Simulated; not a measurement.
LaSi: pressure against volume ratio

Plane-wave density functional theory, PAW datasets, Gaussian smearing 0.05 eV: equation of state, the given cell scaled in volume with shape and atoms relaxed at each volume. The results are calculated, by an electronic-structure code.

The cell before it is scaled or strained (space group Pnma, No. 62):
```
CELL_PARAMETERS angstrom
8.45420 0.00000 0.00000
0.00000 4.01070 0.00000
0.00000 0.00000 6.05930
ATOMIC_POSITIONS crystal
La 0.82010 0.25000 0.11380
La 0.32010 0.25000 0.38620
La 0.17990 0.75000 0.88620
La 0.67990 0.75000 0.61380
Si 0.96670 0.25000 0.61660
Si 0.46670 0.25000 0.88340
Si 0.03330 0.75000 0.38340
Si 0.53330 0.75000 0.11660
```

Settings of every row: paw set soft_2; functional PBE; spin treatment none; moment partition spheres; spin axis none; wave cutoff 420 eV; k mesh 4x8x6; symmetry use detected.

Atom hubbard u: 0 on all atoms.

| row | volume ratio | V (Å³/atom) | pressure (GPa) | energy above given cell (meV per atom) |
| --- | --- | --- | --- | --- |
| 1 | 0.945 | 24.269 | 4.317 | 18.33 |
| 2 | 0.96 | 24.654 | 3.032 | 9.47 |
| 3 | 0.98 | 25.168 | 1.444 | 2.28 |
| 4 | 1 | 25.682 | ? | ? |
| 5 | 1.02 | 26.195 | -1.319 | 2.17 |
| 6 | 1.04 | 26.709 | -2.507 | 8.38 |
| 7 | 1.07 | 27.479 | -4.074 | 24.37 |
| 8 | 1.1 | 28.25 | -5.408 | 47.31 |

Question: what pressure should row 4 give?

Worked fit of pressure. Take u = (V_r/V)^(2/3) − 1 with V_r = 26.195 Å³ an atom, which is twice the finite (Eulerian) strain; such expansions in the strain, on which the Birch-Murnaghan equation of state is built, carry the rest volume and the bulk modulus. The shown rows have u = 0.05223, 0.04125, 0.02702, 0, -0.01287, -0.0314, -0.0491. Least squares give pressure = −1.3164 + 95.69 × u + 242.94 × u² − 185 × u³ GPa; a parabola predicts inner rows, each left out in turn, worse (root mean square 0.0067 against 0.0028 GPa). The rows lie off it by -0.001, 0.001, 0.001, -0.003, 0.000, 0.002, -0.001. The pressure vanishes at u = 0.0133, or V = 25.68 Å³ an atom, and there the bulk modulus with shape and atoms relaxed is B = −V dP/dV = (2/3)(1 + u) dP/du = 68.9 GPa. The withheld row has u = 0.01327, so the fit gives −1.3164 + 95.69 × (0.01327) + 242.94 × (0.01327)² − 185 × (0.01327)³ = -0.004 GPa.

The calculation gave -0.003 GPa. The fit lies 0.001 GPa (33 % of the value, 0.01 % of the column's range) below it, one unit of the last digit.

The other values of row 4: energy above given cell 0 meV per atom.

Wall times with 8 atoms in the input, where recorded: PBE fixed-volume relaxation (7 runs), 38 to 47 s each; PBE single point, 68 s. They ran on 4 threads of Arm Neoverse V1. Launch command: `dft run input.yaml --threads 4 --pin off --max-ram 8192MiB --backend cpu --events-out ev --progress --plain --runs-dir out`. This isn't a like-for-like benchmark. The hosts were shared with other jobs. The program was a development build.
